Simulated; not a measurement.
**Slab of CsCl TaRu (110), 3 layers**

The slab is cut from the CsCl crystal, which needn't be the stable phase, as relaxed on PAW files (15.98 Å³/atom), with 16 Å of vacuum and a dipole correction:

```xyz
6
Lattice="3.1738 0.0000 0.0000 0.0000 4.4884 0.0000 0.0000 0.0000 20.4884" Properties=species:S:1:pos:R:3 pbc="T T T"
Ta    2.3804    1.1221    8.0000
Ru    0.7935    3.3663    8.0000
Ta    2.3804    3.3663   10.2442
Ru    0.7935    1.1221   10.2442
Ta    2.3804    1.1221   12.4884
Ru    0.7935    3.3663   12.4884
```

All numbers are PBE results (scalar-relativistic) from the program, with a Γ-centred 11×8×1 k mesh, Fermi–Dirac smearing of 0.05 eV, no spin polarisation. Methods: LAPW: all electrons, basis error target 1 meV/atom; PAW: frozen-core files, cutoff 420 eV.

The bulk energy comes from a cell in the slab's orientation on a 11×8×8 mesh. The surface energy is (E(slab) − N·E(bulk))/2A at zero smearing, the mean of both faces; thin slabs carry quantum-size effects.

Spin–orbit coupling is left out, which matters for the heavy atoms.

As cut, the LAPW slab lies 3.787 eV above 6 atoms of bulk. What surface energy is that?

Over two faces of 14.25 Å² it is 132.9 meV/Å², and times 16.02 J/m² per eV/Å² that gives γ = 2.130 J/m².

What do relaxation and the other method give, and what work function comes out?



```csv
method,γ as cut (J/m²),γ relaxed (J/m²),Φ as cut (eV),Φ relaxed (eV)
LAPW,2.130,1.936,4.74,4.51
PAW,2.134,1.940,4.74,4.52
```

How do the spacings between the planes relax?

From the bottom face up: d12 -2.8 % of 2.244 Å, d23 -2.8 % of 2.244 Å. The outer plane rumples by 0.214 Å.

What changes if the vacuum is set to 11 Å?

LAPW then gives: no gap, work function 4.51 eV; PAW: no gap, work function 4.51 eV. The program warns that the vacuum is too thin.

A 4f core hole is made on one atom of each kind in every 1×1 cell (PAW hole dataset, neutral cell, valence without spin). What does it cost by layer?

layer 1 24.22 eV, layer 2 24.23 eV. Shifts between layers mean more than the absolute values, and a whole layer of holes screens otherwise than one hole.

Timing: 9 timed runs behind this (inputs of 4 to 6 atoms) took 2.1 s to 12 min of wall time each (median 49 s), on 2 threads of Intel Xeon 6975P-C (Granite Rapids). Launch command: `dft run input.yaml --threads 2 --pin off --max-ram 4096MiB --backend cpu --events-out ev --progress --plain --runs-dir out`. The hosts were shared, and the program was a development build.
